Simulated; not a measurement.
Input

```yaml
crystal:
  lattice:
    - [-2.2051869705, 2.0458947911, 1.4543887861]
    - [2.0458947911, -2.2051869705, 1.4543887861]
    - [2.7939498808, 2.7939498808, -1.7461327046]
  atoms:
    - { symbol: Cr, position: [0.9874097015, 0.0125902985, 1.0], spin: 3.025 }
    - { symbol: Cr, position: [0.7625902985, 0.2374097015, 0.5], spin: -3.025 }
hamiltonian:
  xc: r2scan
  pseudopotentials:
    kind: paw
    paw:
      Cr: "pseudopotentials/Cr.paw"
basis:
  ecutwfc: 500
  fft_grid_basis: typed
kpoints:
  mp_grid: { grid: [15, 15, 10], shift: [0, 0, 0] }
magnetization:
  spin_polarized: true
scf:
  occupations: { method: fermi_dirac, width: 0.05 }
  lower_state_search: "off"
output:
  stress: true
```

Terminal output

```
Engine: dft, x86_64-unknown-linux-gnu
Pseudopotentials: kind: paw
Pseudopotential: Cr, paw, valence charge 14, recommended cutoff 500 eV (meta_gga) 
Functional definition: r2SCAN
  parameter k0 = 0.174
  parameter k1 = 0.065
  parameter a1 = 4.9479
  exchange = r2scan_x(k0 = k0, k1 = k1, a1 = a1)
  correlation = r2scan_c
Crystal: 2 atoms, lattice volume = 33.366 Å³
Basis set: ecut = 500 eV, 831 PW (Γ), exchange–correlation on 100×100×128 points (64 copies of the dense FFT grid, shifted against one another)
Bands: 22, of which v1, the nominal top of the filled ones, is band 14 counted from 1 (13 counted from 0)
Symmetry: 2 space group operations
Space group: C2 (ITA 5), of the structure as read, at distance tolerance 3.2e-5 Å
Magnetic group: BNS 15.88 (UNI 95), of the structure as read, at distance tolerance 3.2e-5 Å
k-points: 608 of 2250 (time reversal used)
Non-local potential: Cr, projectors of the file, l = 0: 3, l = 1: 2, l = 2: 3, l = 3: 1
PAW form: soft (Blöchl's): semilocal exchange-correlation on the pseudo side does not see the compensation charge
PAW frozen core: Cr, regenerated for the run's functional (the file was generated under x = pbe(κ = 0.804, μ = 0.2195149727645171), c = pbe(β = 0.06672455060314922))
PAW one-centre angular grid: Cr, 590 points (default); XC on 160 Gauss nodes
Initial density: superposition of atomic densities (chi_scale 0.1, normalization cell)
Starting moments: Σ|m| = 6.05 μB on 2 of 2 sites
Starting magnetic order: antiferromagnet; an inversion exchanges its spin sublattices: spin-degenerate at every k-point
Initial wavefunctions: pseudopotential atomic-orbital guess
Functional: x = r2scan, c = r2scan; τ floored in thin density (d = 2e-4 eV/Å³)
SCF iter   1: F=-6759.476578 eV  HF=-6765.204746 eV  |F-HF|=5.73e0  |Δ(HF+E_count)|=         —  Δρ=7.79e-2 (↑7.79e-2 ↓7.79e-2)  dr2=7.49e0  dr2_τ=3.07e-2  dr2_m=4.65e-2  M=-0.000 μB ∫|m|=5.271 μB  β_m=0.30  ethr=3.10e-3  ⟨swp⟩=3.4  Hψ=101886  notcnv=0
SCF iter   2: F=-6763.307580 eV  HF=-6763.707109 eV  |F-HF|=4.00e-1  |Δ(HF+E_count)|=    1.50e0  Δρ=3.98e-2 (↑3.98e-2 ↓3.98e-2)  dr2=1.31e0  dr2_τ=1.68e-2  dr2_m=2.08e-1  M=-0.000 μB ∫|m|=6.023 μB  β_m=0.30  ethr=3.10e-3  ⟨swp⟩=2.2  Hψ=61546  notcnv=0  defer=2216
Mixer restart at iter 2: flushing history
spin-set hold released at iteration 2 (the charge has settled, or the pull on large starting moments outlasts its swing): the magnetisation degrees of freedom join the quasi-Newton model from the next iteration; the mixer history was flushed
SCF iter   3: F=-6763.970255 eV  HF=-6763.779159 eV  |F-HF|=1.91e-1  |Δ(HF+E_count)|=   7.21e-2  Δρ=4.27e-2 (↑4.27e-2 ↓4.27e-2)  dr2=8.78e-2  dr2_τ=1.43e-2  dr2_m=5.16e-1  M=0.000 μB ∫|m|=6.512 μB  β_m=0.30  ethr=3.10e-3  ⟨swp⟩=2.3  Hψ=50429  notcnv=0  defer=2222  κ⁻¹=1.0e0(r=1)
```

The run was cut off at its time limit.

Time and hardware: the run behind this (2 atoms in its input, 3 SCF iterations) was stopped at its time limit after 87 s of wall time on one thread of Intel Xeon Platinum 8259CL (Skylake/Cascade Lake). The command was `dft run input.yaml --threads 1 --pin off --max-ram 3584MiB --backend cpu --events-out ev --progress --plain --runs-dir out`. The host was shared, and the program was a development build.
